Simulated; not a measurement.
Method: DFT PBE, scalar-relativistic, plane waves, PAW. Settings: cutoff 420 eV, Γ-centred meshes spaced at most about 0.3 Å⁻¹, and about 0.25 Å⁻¹ or finer for metals (2π included), Gaussian smearing. No spin polarisation.

These are static total energies at zero pressure.

Compare these two cells of GaSe3, each relaxed at this level.

A.

```cif
data_structure
_symmetry_space_group_name_H-M 'I4/mcm'
_symmetry_Int_Tables_number 140
_cell_length_a 6.9085
_cell_length_b 6.9085
_cell_length_c 9.8960
_cell_angle_alpha 90.000
_cell_angle_beta 90.000
_cell_angle_gamma 90.000
_cell_volume 472.30
loop_
_atom_site_label
_atom_site_type_symbol
_atom_site_symmetry_multiplicity
_atom_site_Wyckoff_symbol
_atom_site_fract_x
_atom_site_fract_y
_atom_site_fract_z
_atom_site_occupancy
Ga1 Ga 4 c 0.50000 0.50000 0.00000 1
Se1 Se 8 h 0.88233 0.38233 0.00000 1
Se2 Se 4 a 0.50000 0.50000 0.25000 1
```

B.

```cif
data_structure
_symmetry_space_group_name_H-M 'Im-3m'
_symmetry_Int_Tables_number 229
_cell_length_a 5.6097
_cell_length_b 5.6097
_cell_length_c 5.6097
_cell_angle_alpha 90.000
_cell_angle_beta 90.000
_cell_angle_gamma 90.000
_cell_volume 176.53
loop_
_atom_site_label
_atom_site_type_symbol
_atom_site_symmetry_multiplicity
_atom_site_Wyckoff_symbol
_atom_site_fract_x
_atom_site_fract_y
_atom_site_fract_z
_atom_site_occupancy
Ga1 Ga 2 a 0.00000 0.00000 0.00000 1
Se1 Se 6 b 0.50000 0.00000 0.00000 1
```

Problem. Which form is favoured at zero pressure, and by what margin per atom?

Solution. B is lower, by 167 meV/atom. A has space group I4/mcm (No. 140), 29.5 Å³/atom and no gap on its mesh; B has space group Im-3m (No. 229), 22.1 Å³/atom and no gap. Counting Se atoms around Ga (those within 1.25 times the shortest such distance or 1.15 times the sum of covalent radii, 1.27 where that leaves under three; a plus sign parts nearer from farther groups), A has Ga 2+4 and B has Ga 6. A holds Se–Se pairs (shortest 2.30 Å); in B the shortest Se–Se distance is 2.80 Å, near bonding range too. The denser one is the lower, and pressure would at first widen the difference. In A, Ga is surrounded by 2 Se at 2.47 Å and 4 Se at 2.76 Å; Se on a site of symmetry m2m has 1 Se at 2.30 Å and 2 Ga at 2.76 Å; Se on a site of symmetry 422 has 2 Ga at 2.47 Å. In B, around Ga lie 6 Se at 2.80 Å; Se is surrounded by 2 Ga at 2.80 Å and 4 Se at 2.80 Å. Both come from invented guesses.

In Im-3m an odd number of electrons in the primitive cell allows no gap without spin; a larger cell or a magnetic state could open one. Cells relaxed within their symmetry can be saddle points.
